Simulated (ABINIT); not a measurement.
# TiTe (Pm-3m) in ABINIT: further runs, part 2 of 2

ABINIT 10.8.3 (patched build).

### 3 Single point, LDA+U, collinear spin, random start

Input file run.abi:

```
# Pseudopotentials
pp_dirpath "./"
pseudos "Ti.LDA_PW-JTH.xml, Te.LDA_PW-JTH.xml"

# Structure
acell 6.8617715298 6.8617715298 6.8617715298
rprim
     1.0000000000     0.0000000000     0.0000000000
     0.0000000000     1.0000000000     0.0000000000
     0.0000000000     0.0000000000     1.0000000000
ntypat 2
znucl 22 52
natom 2
typat 1 2
xcart
     0.0000000000     0.0000000000     0.0000000000
     3.4308857649     3.4308857649     3.4308857649

# Plane-wave basis
ecut 408.170794 eV
pawecutdg 30.0

# k points
kptopt 1
ngkpt 5 5 5
nshiftk 1
shiftk 0.0 0.0 0.0

# Exchange and correlation
ixc 7

# Bands and occupations
nband 13
occopt 7
tsmear 0.00183747

# Spin
nsppol 2
spinat
     0.0000000000     0.0000000000     2.0700000000
     0.0000000000     0.0000000000     0.0000000000

# DFT+U
usepawu 1
lpawu 2 -1
upawu 6.0 0.0 eV
jpawu 0.0 0.0 eV

# SCF cycle
nstep 100
tolvrs 1.0e-9
diemac 5.0

# Output
iomode 3
prtwf 0
prtden 0
prteig 0
prtebands 0
```

Potentials or basis: JTH PAW LDA v2.0.

Command:

```console
abinit run.abi > log 2>&1
```

run.abo:

```text
.Version 10.8.3 of ABINIT
 Symmetries : space group Pm -3 m (#221); Bravais cP (primitive cubic)
================================================================================
 Values of the parameters that define the memory need of the present run
     intxc =       0    ionmov =       0      iscf =      17    lmnmax =      18
     lnmax =       6     mgfft =      24  mpssoang =       3    mqgrid =    3001
     natom =       2  nloc_mem =       2    nspden =       2   nspinor =       1
    nsppol =       2      nsym =      48    n1xccc =       1    ntypat =       2
    occopt =       7   xclevel =       1
       mpw =         907          nfft =       13824          nkpt =          10
 PAW method is used; the additional fine FFT grid is defined by:
   mgfftf=        36    nfftf =     46656
================================================================================
================================================================================

--------------------------------------------------------------------------------
------------- Echo of variables that govern the present computation ------------
--------------------------------------------------------------------------------
 -outvars: echo values of preprocessed input variables --------
            acell      6.8617715298E+00  6.8617715298E+00  6.8617715298E+00 Bohr
              amu      4.78800000E+01  1.27600000E+02
           diemac      5.00000000E+00
             ecut      1.50000000E+01 Hartree
              ixc           7
         kptrlatt        5    0    0      0    5    0      0    0    5
          kptrlen      3.43088576E+01
            lpawu           2      -1
            natom           2
            nband          13
            ngfft          24      24      24
          ngfftdg          36      36      36
             nkpt          10
           nspden           2
           nsppol           2
            nstep         100
             nsym          48
           ntypat           2
           occopt           7
        pawecutdg      3.00000000E+01 Hartree
           prtden           0
        prtebands           0
           prteig           0
            prtwf           0
          spgroup         221
           spinat      0.0000000000E+00  0.0000000000E+00  2.0700000000E+00
                       0.0000000000E+00  0.0000000000E+00  0.0000000000E+00
           tolvrs      1.00000000E-09
           tsmear      1.83747000E-03 Hartree
            typat      1  2
            upawu      2.20495933E-01  0.00000000E+00 Hartree
          usepawu           1
           useylm           1
           xangst      0.0000000000E+00  0.0000000000E+00  0.0000000000E+00
                       1.8155465588E+00  1.8155465588E+00  1.8155465588E+00
            xcart      0.0000000000E+00  0.0000000000E+00  0.0000000000E+00
                       3.4308857649E+00  3.4308857649E+00  3.4308857649E+00
             xred      0.0000000000E+00  0.0000000000E+00  0.0000000000E+00
                       5.0000000000E-01  5.0000000000E-01  5.0000000000E-01
            znucl       22.00000   52.00000

================================================================================

 chkinp: Checking input parameters for consistency.

================================================================================
== DATASET  1 ==================================================================

--- !DatasetInfo
iteration_state: {dtset: 1, }
dimensions: {natom: 2, nkpt: 10, mband: 13, nsppol: 2, nspinor: 1, nspden: 2, mpw: 907, }
cutoff_energies: {ecut:  15.0, pawecutdg:  30.0, }
electrons: {nelect:   1.80000000E+01, charge:   0.00000000E+00, occopt:   7.00000000E+00, tsmear:   1.83747000E-03, }
meta: {optdriver: 0, ionmov: 0, optcell: 0, iscf: 17, paral_kgb: 0, }
...

 Exchange-correlation functional for the present dataset will be:
[... 156 lines left out ...]

 Occupation matrix for spin  2
     0.03168    0.00000    0.00000    0.00000    0.00000
     0.00000    0.03168    0.00000    0.00000    0.00000
     0.00000    0.00000    0.01344    0.00000    0.00000
     0.00000    0.00000    0.00000    0.03168    0.00000
     0.00000    0.00000    0.00000    0.00000    0.01344

================================================================================

 ----iterations are completed or convergence reached----

 Mean square residual over all n,k,spin=   65.699E-08; max=  16.209E-05
 reduced coordinates (array xred) for    2 atoms
       0.000000000000      0.000000000000      0.000000000000
       0.500000000000      0.500000000000      0.500000000000
 rms dE/dt=  0.0000E+00; max dE/dt=  0.0000E+00; dE/dt below (all hartree)
    1       0.000000000000      0.000000000000      0.000000000000
    2       0.000000000000      0.000000000000      0.000000000000

 cartesian coordinates (angstrom) at end:
    1      0.00000000000000     0.00000000000000     0.00000000000000
    2      1.81554655876490     1.81554655876490     1.81554655876490

 cartesian forces (hartree/bohr) at end:
    1     -0.00000000000000    -0.00000000000000    -0.00000000000000
    2     -0.00000000000000    -0.00000000000000    -0.00000000000000
 frms,max,avg= 0.0000000E+00 0.0000000E+00   0.000E+00  0.000E+00  0.000E+00 h/b

 cartesian forces (eV/Angstrom) at end:
    1     -0.00000000000000    -0.00000000000000    -0.00000000000000
    2     -0.00000000000000    -0.00000000000000    -0.00000000000000
 frms,max,avg= 0.0000000E+00 0.0000000E+00   0.000E+00  0.000E+00  0.000E+00 e/A
 length scales=  6.861771529800  6.861771529800  6.861771529800 bohr
              =  3.631093117530  3.631093117530  3.631093117530 angstroms
 Fermi (or HOMO) energy (hartree) =  -0.04416   Average Vxc (hartree)=  -0.38265
 Magnetization (Bohr magneton)=  1.89465364E+00
 Total spin up =  9.94732682E+00   Total spin down =  8.05267318E+00
 Eigenvalues (hartree) for nkpt=  10  k points, SPIN UP:
 kpt#   1, nband= 13, wtk=  0.00800, kpt=  0.0000  0.0000  0.0000 (reduced coord)
  -2.16575   -1.30416   -1.30416   -1.30416   -0.52777   -0.08936   -0.08936   -0.08936
  -0.05651   -0.05651   -0.04999   -0.04999   -0.04999
      occupation numbers for kpt#   1
   1.00000    1.00000    1.00000    1.00000    1.00000    1.00000    1.00000    1.00000
   1.00000    1.00000    1.00000    1.00000    1.00000
 prteigrs : prtvol=0 or 1, do not print more k-points.

 Eigenvalues (hartree) for nkpt=  10  k points, SPIN DOWN:
 kpt#   1, nband= 13, wtk=  0.00800, kpt=  0.0000  0.0000  0.0000 (reduced coord)
  -2.10890   -1.24787   -1.24787   -1.24787   -0.52743   -0.08737   -0.08737   -0.08737
  -0.02470   -0.02470    0.02273    0.09683    0.09683
      occupation numbers for kpt#   1
   1.00000    1.00000    1.00000    1.00000    1.00000    1.00000    1.00000    1.00000
   0.00000    0.00000    0.00000    0.00000    0.00000
 prteigrs : prtvol=0 or 1, do not print more k-points.

--- !EnergyTerms
iteration_state     : {dtset: 1, }
comment             : Components of total free energy in Hartree
kinetic             :  1.02423174902118E+01
hartree             :  1.62491774612327E+01
xc                  : -7.29843138528143E+00
Ewald energy        : -4.56290568165274E+01
psp_core            :  7.46095263508280E+00
local_psp           : -4.65954943900935E+01
PAW spherical_terms : -1.44893020856158E+00
internal            : -6.70194652139366E+01
'-kT*entropy'       : -1.19470053861965E-04
total_energy        : -6.70195846839904E+01
total_energy_eV     : -1.82369580488130E+03
...

--- !EnergyTermsDC
iteration_state     : {dtset: 1, }
comment             : '"Double-counting" decomposition of free energy'
band_energy         : -1.40310039858355E+01
Ewald energy        : -4.56290568165274E+01
psp_core            :  7.46095263508280E+00
xc_dc               : -1.69020967207322E+01
PAW spherical_terms :  2.08174148153666E+00
internal            : -6.70194634064756E+01
'-kT*entropy'       : -1.19470053861965E-04
total_energy_dc     : -6.70195828765294E+01
total_energy_dc_eV  : -1.82369575569778E+03
...

--- !EnergyTermsWithPAWCore
iteration_state     : {dtset: 1, }
comment             : 'Components of total free energy, including PAW core contributions'
Total energy        : -7.64085066269038E+03
Total energy DC     : -7.64085066088292E+03
Total energy (eV)   : -2.07918138630328E+05
Total energy DC (eV): -2.07918138581144E+05
...

 Cartesian components of stress tensor (hartree/bohr^3)
  sigma(1 1)=  1.30936937E-04  sigma(3 2)=  0.00000000E+00
  sigma(2 2)=  1.30936937E-04  sigma(3 1)=  0.00000000E+00
  sigma(3 3)=  1.30936937E-04  sigma(2 1)=  0.00000000E+00

-Cartesian components of stress tensor (GPa)         [Pressure= -3.8523E+00 GPa]
- sigma(1 1)=  3.85229769E+00  sigma(3 2)=  0.00000000E+00
- sigma(2 2)=  3.85229769E+00  sigma(3 1)=  0.00000000E+00
- sigma(3 3)=  3.85229769E+00  sigma(2 1)=  0.00000000E+00

== END DATASET(S) ==============================================================
================================================================================

 -outvars: echo values of variables after computation  --------
            acell      6.8617715298E+00  6.8617715298E+00  6.8617715298E+00 Bohr
           etotal     -6.7019582877E+01
            fcart     -0.0000000000E+00 -0.0000000000E+00 -0.0000000000E+00
                      -0.0000000000E+00 -0.0000000000E+00 -0.0000000000E+00
           strten      1.3093693711E-04  1.3093693711E-04  1.3093693711E-04
                       0.0000000000E+00  0.0000000000E+00  0.0000000000E+00
           xangst      0.0000000000E+00  0.0000000000E+00  0.0000000000E+00
                       1.8155465588E+00  1.8155465588E+00  1.8155465588E+00
             xred      0.0000000000E+00  0.0000000000E+00  0.0000000000E+00
                       5.0000000000E-01  5.0000000000E-01  5.0000000000E-01
 Calculation completed.
```

It took 15 s on 1 thread of Arm Neoverse V2, shared host; peak memory 0.11 GiB.

Results:

| Property | Result |
| --- | --- |
| Free energy | -1823.6958 eV |
| Pressure | -3.9 GPa |
| Band gap on the k mesh | none (metal or under the smearing width) |
| Net moment | 1.89 μB per cell |
| Site moments | Ti +1.64; Te -0.18 μB |
| Valence electrons inside the program's atomic spheres | Ti 10.01; Te 3.18 |

Eigenvalues of the final occupation matrices:
```
  site  spin  trace               eigenvalues
atom 1     1   1.71  0.06 0.06 0.53 0.53 0.53
atom 1     2   0.12  0.01 0.01 0.03 0.03 0.03
```

Caveat: the U is typed as a test and isn't derived for this compound. The state reached can hang on the start; a lower one may exist.
